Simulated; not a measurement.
CaF2 in the rutile structure at its r2SCAN geometry, run in a plane-wave code at 2 levels of theory. These are computed values for a spin-unpolarised cell that may be hypothetical; none is a measurement.

The PBE0 input:
```yaml
crystal:
  lattice:
    - [5.1646538766, 0.0, 0.0]
    - [0.0, 5.1646538766, 0.0]
    - [0.0, 0.0, 3.5606705171]
  atoms:
    - { symbol: Ca, position: [0.0, 0.0, 0.0] }
    - { symbol: Ca, position: [0.5, 0.5, 0.5] }
    - { symbol: F, position: [0.307540479, 0.307540479, 0.0] }
    - { symbol: F, position: [0.192459521, 0.807540479, 0.5] }
    - { symbol: F, position: [0.807540479, 0.192459521, 0.5] }
    - { symbol: F, position: [0.692459521, 0.692459521, 0.0] }
kpoints:
  mp_grid: { grid: [4, 4, 4] }
  band_path:
    path:
      - [0.0, 0.0, 0.0]
      - [0.0, 0.5, 0.0]
      - [0.5, 0.5, 0.0]
      - [0.0, 0.0, 0.5]
      - [0.0, 0.5, 0.5]
      - [0.5, 0.5, 0.5]
    npoints: 1
hamiltonian:
  xc: pbe0
scf:
  occupations: { method: fixed }
  n_extra_bands: 5
output:
  forces: true
  stress: true
  eigenvalues: true
```

Main results, then, where recorded, the levels near the gap in eV from the Fermi energy (columns number the bands from 0), one row a point of the path (Γ, X, M, Z, R, A):
```
Crystal: 6 atoms, lattice volume = 94.976 Å³
Symmetry: 16 space group operations
Space group: P42/mnm (ITA 136)
```
```
Basis set: ecut = 420 eV, 1867 PW (Γ)
Bands: 29, of which v1, the nominal top of the filled ones, is band 24 counted from 1 (23 counted from 0)
k-points: 18 of 64
Exchange kernel: α = 0.2500, full range, Wigner–Seitz truncation, v(0) = 11248.5241 eV·Å³, q-mesh 4×4×4
hybrid outer 1: dexx = +2.687e-2 eV, tail = 4.63e-5 eV
hybrid outer 2: dexx = +1.854e-6 eV, tail = 2.51e-8 eV, Δε = 2.11e-3 eV, ΔF = 3.81e-4 eV/Å
Free energy (F): -6881.372960 eV
Fermi energy:    -0.639386 eV
--- Forces (eV/Å), atoms counted from 1 ---
  atom   1  Ca      0.00000      0.00000      0.00000
  atom   2  Ca      0.00000      0.00000      0.00000
  atom   3  F     -0.00057    -0.00057      0.00000
  atom   4  F       0.00057    -0.00057      0.00000
  atom   5  F     -0.00057      0.00057      0.00000
  atom   6  F       0.00057      0.00057      0.00000
--- Stress (GPa, compression-positive) ---
        0.926877       0.000000       0.000000
        0.000000       0.926877       0.000000
        0.000000       0.000000       0.824515
  P = ⅓ Tr σ = 0.8928 GPa (8.928 kbar)
```
```tsv
band_21	band_22	band_23	band_24	band_25	band_26
-0.154	-0.154	0.000	9.757	11.941	12.732
-0.584	-0.243	-0.243	11.651	11.651	12.590
-0.474	-0.291	-0.291	12.061	12.061	13.035
-0.606	-0.386	-0.386	12.333	12.333	12.615
-0.522	-0.374	-0.374	12.224	12.224	12.613
-0.369	-0.209	-0.209	12.633	12.633	13.071
```

PBE0 gives a direct gap of 9.76 eV at Γ.

Hartree-Fock. Against the first input these blocks differ (the band path and keys that only write files left aside):
```yaml
hamiltonian:
  xc: hf
```

```
Basis set: ecut = 420 eV, 1867 PW (Γ)
Bands: 29, of which v1, the nominal top of the filled ones, is band 24 counted from 1 (23 counted from 0)
k-points: 18 of 64
Exchange kernel: α = 1.0000, full range, Wigner–Seitz truncation, v(0) = 11248.5241 eV·Å³, q-mesh 4×4×4
hybrid outer 1: dexx = +1.089e0 eV, tail = 5.69e-3 eV
hybrid outer 2: dexx = +3.152e-4 eV, tail = 4.00e-5 eV, Δε = 1.44e-2 eV, ΔF = 9.08e-3 eV/Å
hybrid outer 3: dexx = +4.339e-6 eV, tail = 3.86e-7 eV, Δε = 3.33e-3 eV, ΔF = 2.56e-5 eV/Å
hybrid outer 4: dexx = +3.039e-8 eV, tail = 1.88e-8 eV, Δε = 8.88e-5 eV, ΔF = 5.90e-5 eV/Å
Free energy (F): -6810.848173 eV
Fermi energy:    -5.904137 eV
--- Forces (eV/Å), atoms counted from 1 ---
  atom   1  Ca      0.00000      0.00000      0.00000
  atom   2  Ca      0.00000      0.00000      0.00000
  atom   3  F     -0.01727    -0.01727      0.00000
  atom   4  F       0.01727    -0.01727      0.00000
  atom   5  F     -0.01727      0.01727      0.00000
  atom   6  F       0.01727      0.01727      0.00000
--- Stress (GPa, compression-positive) ---
        3.054233       0.000000       0.000000
        0.000000       3.054233       0.000000
        0.000000       0.000000       3.690209
  P = ⅓ Tr σ = 3.2662 GPa (32.662 kbar)
```
```tsv
band_21	band_22	band_23	band_24	band_25	band_26
-0.145	-0.145	0.000	18.459	21.800	22.371
-0.568	-0.260	-0.260	20.525	20.525	22.580
-0.501	-0.279	-0.279	21.766	21.766	21.839
-0.583	-0.392	-0.392	21.587	21.587	22.631
-0.534	-0.405	-0.405	22.058	22.058	22.599
-0.411	-0.197	-0.197	22.638	22.638	23.109
```

Hartree-Fock gives a direct gap of 18.46 eV at Γ. At this geometry Hartree-Fock finds +3.3 GPa, compression counted positive: its own equilibrium volume is larger. (The program warns that its thresholds are loose for a hybrid's stress.)

Totals of different functionals can't be compared.

The meshes of the hybrids are coarse, so their gaps aren't converged to the digits shown.

Time and hardware: 5 timed runs behind this (inputs of 6 atoms) took 4.3 to 33 s of wall time each (median 13 s), on 2 threads of AMD EPYC 7R13 (Zen 3), plus one NVIDIA H100 GPU for 2 of the runs. Among them: PBE band structure, 4.3 s on 2 threads; PBE relaxation, 11 s on 2 threads; r2SCAN relaxation, 13 s on 2 threads; PBE0 single point, 20 s on one NVIDIA H100 GPU, with 2 threads. The times give a sense of scale, and aren't a controlled comparison. The hosts were shared, and the program was a development build.
